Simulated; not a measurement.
Input deck for the program, then the block of the output on the nuclei.

The cell is a COD entry, relaxed with PBE at fixed cell and then changed (z compressed by 2 %, ions relaxed).

```yaml
crystal:
  lattice:
    - [5.1199999708, 0.0, 0.0]
    - [-2.5599999854, 4.4340500421, 0.0]
    - [0.0, 0.0, 4.0376]
  atoms:
    - { symbol: Co, position: [0.8377314529, 0.6754629059, 0.25], spin: 2.0 }
    - { symbol: Co, position: [0.1622685471, 0.8377314529, 0.75], spin: 2.0 }
    - { symbol: Co, position: [0.3245370941, 0.1622685471, 0.25], spin: 2.0 }
    - { symbol: Co, position: [0.1622685471, 0.3245370941, 0.75], spin: 2.0 }
    - { symbol: Co, position: [0.8377314529, 0.1622685471, 0.25], spin: 2.0 }
    - { symbol: Co, position: [0.6754629059, 0.8377314529, 0.75], spin: 2.0 }
    - { symbol: W, position: [0.3333333333, 0.6666666667, 0.25] }
    - { symbol: W, position: [0.6666666667, 0.3333333333, 0.75] }
magnetization:
  spin_polarized: true
kpoints:
  mp_grid: { grid: [11, 11, 11] }
scf:
  occupations: { method: fermi_dirac, width: 0.05 }
hamiltonian:
  xc: pbe
  pseudopotentials: { kind: paw }
output:
  forces: true
  stress: true
  populations: true
  efg: { quadrupole_moments_barn: { Co: 0.42 }, contact_densities: true }
  write_density: true
  write_potential: true
  elf: true
  volumetric_format: npy
relax:
  f_tol: 0.02
  max_steps: 60
```

```sh
dft run input.yaml --threads 1 --pin off --max-ram 3072MiB --backend cpu --events-out ev --progress --plain --runs-dir out
```

The run relaxes the ions first, and the block belongs to the relaxed positions.

Of the output, the block on the nuclei alone is shown; the set-up, the SCF iterations, energies, forces and stress are cut.

```
--- PAW observables at the nuclei: V_zz in 10²¹ V/m², potentials from the cell's mean, atoms counted from 1 ---
  atom   1  Co V_zz =    -1.692116   η = 0.4903   by run symmetry: allowed   C_q = -17.1844 MHz
            electrostatic potential = -3397.592408 V   contact ρ = 114698.708441 e/Å³   contact ρ_s (e/Å³): all electrons -0.667202, valence +0.289446
  atom   2  Co V_zz =    -1.692116   η = 0.4903   by run symmetry: allowed   C_q = -17.1844 MHz
            electrostatic potential = -3397.592408 V   contact ρ = 114698.708441 e/Å³   contact ρ_s (e/Å³): all electrons -0.667202, valence +0.289446
  atom   3  Co V_zz =    -1.692116   η = 0.4903   by run symmetry: allowed   C_q = -17.1844 MHz
            electrostatic potential = -3397.592408 V   contact ρ = 114698.708441 e/Å³   contact ρ_s (e/Å³): all electrons -0.667202, valence +0.289446
  atom   4  Co V_zz =    -1.692116   η = 0.4903   by run symmetry: allowed   C_q = -17.1844 MHz
            electrostatic potential = -3397.592408 V   contact ρ = 114698.708441 e/Å³   contact ρ_s (e/Å³): all electrons -0.667202, valence +0.289446
  atom   5  Co V_zz =    -1.692116   η = 0.4903   by run symmetry: allowed   C_q = -17.1844 MHz
            electrostatic potential = -3397.592408 V   contact ρ = 114698.708441 e/Å³   contact ρ_s (e/Å³): all electrons -0.667202, valence +0.289446
  atom   6  Co V_zz =    -1.692116   η = 0.4903   by run symmetry: allowed   C_q = -17.1844 MHz
            electrostatic potential = -3397.592408 V   contact ρ = 114698.708441 e/Å³   contact ρ_s (e/Å³): all electrons -0.667202, valence +0.289446
  atom   7  W  V_zz =    -4.831921   η = 0.0000   by run symmetry: allowed
            electrostatic potential = -14815.887856 V   contact ρ = 8822149.145303 e/Å³   contact ρ_s (e/Å³): all electrons -2.033173, valence -1.977287
  atom   8  W  V_zz =    -4.831921   η = 0.0000   by run symmetry: allowed
            electrostatic potential = -14815.887856 V   contact ρ = 8822149.145303 e/Å³   contact ρ_s (e/Å³): all electrons -2.033173, valence -1.977287
```

The relaxation (3 steps) took 3.6 min of wall time (3.6 min of CPU time) and 1.4 GiB at its peak, on 1 thread of Intel Xeon 6975P-C (Granite Rapids) (x86_64; 16 cores open to the job, memory cap 3.0 GiB, no GPU), a shared host with a load of 0.4 a core.

The run finds no gap above 0.1 eV (a metal, or nearly one), so the gradients can move by 10 % or more with the k-mesh. Without spin–orbit coupling the gradients at and beside W can be off by some per cent, at some sites by more. With these PAW files V_zz is typically within 2 to 3 % of all-electron values, but misses above 10 % occur on Co. The run lost most of its start moments on Co; a state with other moments may lie lower. The magnetic order is the one that the run reached from its start moments, not necessarily the measured one (the real compound may not order at all).
